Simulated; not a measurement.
Single point on InO2

Cell: generated InO2 built from the fluorite structure and then distorted.

PBE, LAPW, all electrons, scalar relativity, no spin–orbit coupling, point nucleus. Sampling: 3×3×3 Γ-centred mesh with 0.15 eV Fermi–Dirac smearing (a coarse mesh, not converged over the zone). In metals such a mesh can move stress, forces and moments by their own size. Spin-restricted. The cell's electron count is odd, so a run with spin could end lower.

Lattice in Å, fractional positions:
```yaml
crystal:
  lattice:
    - [0.04045, 2.70393, 2.59114]
    - [2.58781, -0.01619, 2.64779]
    - [2.53961, 2.71237, 0.03201]
  atoms:
    - { symbol: In, position: [0.47931, 0.79951, 0.53883] }
    - { symbol: O, position: [0.75935, 0.04095, 0.76078] }
    - { symbol: O, position: [0.26126, 0.51992, 0.25452] }
```

```tsv
atom	Fx (eV/Å)	Fy (eV/Å)	Fz (eV/Å)
In1	-0.952	0.077	0.443
O2	0.134	-0.293	-0.509
O3	0.818	0.217	0.066
```

Stress xx yy zz yz xz xy in GPa, positive in compression: 2.41 4.36 4.68 -0.78 -2.35 -0.68.

| Item | Value |
| --- | --- |
| All-electron free energy E − TS (its zero hangs on the relativistic scheme and nucleus) | -164144.265 eV |
| Pressure | 3.82 GPa |
| Largest force | 1.053 eV/Å |
